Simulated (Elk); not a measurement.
Os (fcc type) with the speed of light scaled

```yaml
crystal:
  lattice:
    - [0.00000, 1.92560, 1.92560]
    - [1.92560, 0.00000, 1.92560]
    - [1.92560, 1.92560, 0.00000]
  atoms:
    - { symbol: Os, position: [0.00000, 0.00000, 0.00000] }
```

This is a prototype cell at a chosen volume, and whether it is the ground state is a separate question.

Computed with Elk 11.2.3 (with local patches); functional PBE, with spin–orbit coupling. Settings: a Γ-centred 17×17×17 k mesh, Fermi–Dirac smearing of 0.082 eV, R·Kmax = 7.5, lmax = 8, sphere radii Os 2.38 bohr, no spin polarisation. Methods: all-electron APW+lo with Dirac cores.

Elk adds spin–orbit coupling in a second variation, which leaves splittings of heavy p states low (gaps of thallium halides came out 0.2 eV above those of Dirac's equation). Elk's basis wasn't converged run by run.

The speed of light is multiplied by the factor in the first column at a fixed cell: 100 is the non-relativistic limit, and factors under 1 make relativity stronger than in nature. Core levels are depths below the Fermi level (valence top where gapped); d and s states are counted within 12 eV under the Fermi level. The bcc partner has the same volume and radius and a 18×18×18 mesh; energies are extrapolated to zero smearing.

```tsv
c/c0	N(EF), interpolated DOS (states/eV/atom)	Os 4s (eV)	Os 4p splitting (eV)	centre of filled d (eV)	filled s in the sphere (e)	E(fcc) − E(bcc) (meV/atom)	sphere electrons − Z, Os
0.8	0.71	709.7	144.72	-3.55	0.53	-764.7	-2.118
1	0.77	625.8	78.45	?	0.42	-723.8	-2.083
100	0.92	520.9	0.01	?	0.29	-610.3	?
```

Question: What belongs in the row "100", column "centre of filled d (eV)"?

Answer: -3.21.

Question: What belongs in the row "1", column "centre of filled d (eV)"?

Answer: -3.40.

Question: What belongs in the row "100", column "sphere electrons − Z, Os"?

Answer: -1.966.

Question: One more run gave N(EF), interpolated DOS (states/eV/atom) = 0.89, Os 4s (eV) = 543.3, Os 4p splitting (eV) = 16.26, centre of filled d (eV) = -3.24, filled s in the sphere (e) = 0.32, E(fcc) − E(bcc) (meV/atom) = -638.8, sphere electrons − Z, Os = -2.001. By which factor was the speed of light scaled?

Answer: 2. The s level of the table deepens steadily as c falls, which places it among the rows.

Question: How does the Os 4p splitting scale with c?

Answer: From c/c0 = 0.8 to 1 it falls from 144.72 to 78.45 eV, a power of c^-2.74. First-order theory gives c^−2; the excess comes from higher orders in (Z/c)², which pull the p1/2 state in.

Cost: 8 timed runs behind this took 4.3 to 6.9 min of wall time each (median 5.8 min), on one thread of Intel Xeon Platinum 8488C (Sapphire Rapids). Launch command: `OMP_NUM_THREADS=1 elk`. The hosts were shared with other jobs.
